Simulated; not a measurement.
# Which of these structures of RbCl lies lowest?

The calculation used an electronic-structure code, DFT, PBE, all-electron LAPW, scalar-relativistic.

Each cell is taken as listed (from a database or a relaxation; residual pressures are under 0.6 GPa and forces under 0.08 eV/Å), on meshes of about 0.2 Å⁻¹ spacing; energies are extrapolated to zero smearing, with no zero-point or thermal terms. Other structures, the observed one among them, may be missing from this set and lie lower. No run is spin-polarised.

(1) Order the structures by energy per atom, lowest first, and give the differences.
A.
Space group F-43m (No. 216). a = 7.411 Å, b = 7.411 Å, c = 7.411 Å, α = 90.00°, β = 90.00°, γ = 90.00°
```json
{"atom": "Rb", "site": "4a", "symmetry": "-43m", "x": "0.0000", "y": "0.0000", "z": "0.0000"}
{"atom": "Cl", "site": "4d", "symmetry": "-43m", "x": "0.2500", "y": "0.2500", "z": "0.7500"}
```
(zincblende type, relaxed by us; 11×11×11 mesh on the primitive cell, smearing 0.05 eV, P = 0.0 GPa)
B.
Space group Fm-3m (No. 225). a = 6.698 Å, b = 6.698 Å, c = 6.698 Å, α = 90.00°, β = 90.00°, γ = 90.00°
```csv
atom,site,symmetry,x,y,z
Rb,4a,m-3m,0.0000,0.0000,0.0000
Cl,4b,m-3m,0.5000,0.0000,0.0000
```
(rocksalt type, relaxed by us; 10×10×10 mesh on the primitive cell, smearing 0.05 eV, P = 0.0 GPa)

Results:

(1) B (0 meV/atom), A (93 meV/atom).

Timing: of two timed runs behind this (inputs of 2 atoms), the shorter took 12 s of wall time and the longer 17 s, on one thread of Arm Neoverse V1 (where recorded). Some hosts were shared with other jobs. The program was a development build.
